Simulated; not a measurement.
The calculation used DFT PBE, scalar-relativistic, plane waves, PAW. All cells share a 420 eV cutoff and Γ-centred k meshes spaced about 0.3 Å⁻¹ or finer (0.25 for metals, 2π included). No spin polarisation.

These are static total energies at zero pressure.

Compare these two cells of Hf4N2O, each relaxed at this level.

A.

```
CELL_PARAMETERS angstrom
4.58779 0.00000 0.00000
0.00000 4.58779 0.00000
0.00000 0.00000 4.46188
ATOMIC_POSITIONS crystal
Hf 0.00000 0.00000 0.00000
Hf 0.50000 0.50000 0.00000
Hf 0.00000 0.50000 0.50000
Hf 0.50000 0.00000 0.50000
N 0.00000 0.50000 0.00000
N 0.50000 0.00000 0.00000
O 0.00000 0.00000 0.50000
```

B.

```
CELL_PARAMETERS angstrom
1.62049 0.93559 10.44559
-1.62049 0.93559 10.44559
0.00000 -1.87118 10.44559
ATOMIC_POSITIONS crystal
Hf 0.12479 0.12479 0.12479
Hf 0.37976 0.37976 0.37976
Hf 0.87521 0.87521 0.87521
Hf 0.62025 0.62025 0.62025
N 0.74915 0.74915 0.74915
N 0.25085 0.25085 0.25085
O 0.00000 0.00000 0.00000
```

**Question.** Which form is favoured at zero pressure, and by what margin per atom?

**Answer.** B is lower, by 22 meV/atom. A has space group P4/mmm (No. 123), 13.4 Å³/atom and no gap on its mesh; B has space group R-3m (No. 166), 13.6 Å³/atom and no gap. Counting N or O atoms around Hf (for each partner element, those within 1.25 times its shortest distance or 1.15 times the sum of covalent radii, where it is the nearest in units of that sum or under 1.3; a slash parts the counts of unlike sites), A has Hf 4/6 and B has Hf 3/6. In A, Hf on a site of symmetry 4/mmm has 2 O at 2.23 Å, 4 N at 2.29 Å and 12 Hf at 3.20–3.24 Å; around N lie 6 Hf at 2.23–2.29 Å; O is surrounded by 6 Hf at 2.23–2.29 Å; 2 more sites not described. In B, Hf on its first site is surrounded by 3 N at 2.29 Å and 12 Hf at 3.09–3.24 Å; N is surrounded by 6 Hf at 2.19–2.29 Å; O is surrounded by 6 Hf at 2.37 Å; 1 more site not described. Both come from trial cells of a structure search, whose lowest cell (P-3m1, 13.5 Å³/atom) lies 40 meV/atom below the lower of the two.

The k mesh leaves some 4 meV/atom of noise in the energy of each metallic cell. Spin–orbit coupling, which can matter for Hf, is left out. Cells relaxed within their symmetry can be saddle points. Some types were kept out of the candidates beforehand, so the set may lack a known form.

Time and hardware: 3 of the runs behind this (PBE cell relaxation; inputs of 7 atoms) took 3.1 to 9.7 min of wall time each, on one thread of Arm Neoverse V1. Launch command: `dft run input.yaml --threads 1 --pin off --max-ram 2560MiB --backend cpu --events-out ev --progress --plain --runs-dir out`. The hosts were shared, and the program was a development build.
